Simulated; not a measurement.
Competing defect configurations in wurtzite ZnO, charge +1

Calculated with an electronic-structure code (density functional theory, PAW, plane waves); no spin–orbit coupling unless a column names it. Supercell Zn48O48Li, charge +1, a = 9.690 Å, b = 11.189 Å, c = 10.429 Å, α = 90.00°, β = 90.00°, γ = 90.00°, the single k point (¼, ¼, ¼) without its symmetry partners. All starts hold the same atoms, so total energies compare directly. Each was relaxed with PBEsol in a fixed cell; other functionals are single points on PBEsol atoms.

Starts (places in fractions of the cell):
- start 1: Li started at a second open point at (0.588, 0.539, 0.594)
- start 2: Li started on an O site and O started in the widest void, 2.11 Å apart on the ideal sites at (0.500, 0.583, 0.439; 0.667, 0.500, 0.344)
- start 3: Li started on a Zn site and Zn started in the widest void, 2.11 Å apart on the ideal sites at (0.500, 0.417, 0.499; 0.500, 0.250, 0.594)
- start 4: Li started midway between two neighbours at (0.500, 0.500, 0.469)
- start 5: Li started in the widest void at (0.667, 0.500, 0.594)

Question: Which start is likely to end lowest, and by about how much?

Answer: PBEsol: start 1, start 5 (one structure), by 0.72 eV over the next; r²SCAN: start 1, start 5 (one structure), by 0.75 eV over the next; HSE06: start 1, start 5 (one structure), by 0.80 eV over the next.

```
  start  PBEsol energy above the lowest (eV)  r²SCAN energy above the lowest (eV)  HSE06 energy above the lowest (eV)  moment (μB; PBEsol, HSE06)     nearest atoms at the end (Å)
start 1                                 0.00                                 0.00                                0.00                 0 (no spin)  O 1.91, O 1.92, O 1.92, Zn 2.40
start 2                                 0.72                                 0.75                                0.80                 0 (no spin)   O 1.80, O 1.85, O 2.02, O 2.02
start 3                                 0.74                                 0.77                                0.81                 0 (no spin)   O 1.79, O 1.85, O 2.03, O 2.03
start 4                                 0.74                                 0.77                                0.81                 0 (no spin)   O 1.79, O 1.85, O 2.03, O 2.03
start 5                                 0.00                                 0.00                                0.00                 0 (no spin)  O 1.91, O 1.92, O 1.92, Zn 2.40
```

The functionals agree on the lowest. By HSE06 the Boltzmann weight of the second against the lowest is about 0.0001 at 1000 K, before site counts and vibrations. In start 2, start 3, start 4 an atom moved over 1.2 Å, so the end is another structure than the start's name says.

Nearest atoms count from the first placed atom, else from the first vacant site. Each end is a point of small forces, not tested as a minimum, and a lower structure may exist that no start reached.

Wall-clock times with 97 atoms in the input: r2SCAN single point (5 runs), 7.4 to 7.8 s each; PBEsol relaxation (5 runs), 11 to 28 s each; HSE06 single point (5 runs), 56 to 58 s each. They ran on one NVIDIA GB300 GPU, with 8 threads of Arm Neoverse V2. Launch command: `dft run in.yaml --threads 8 --pin off --max-ram 118750MiB --runs-dir r --events-out ev --progress --plain --backend cuda --devices 0,`. The times give a sense of scale, and aren't a controlled comparison. The hosts were shared, so the times are rough. The program was a development build.
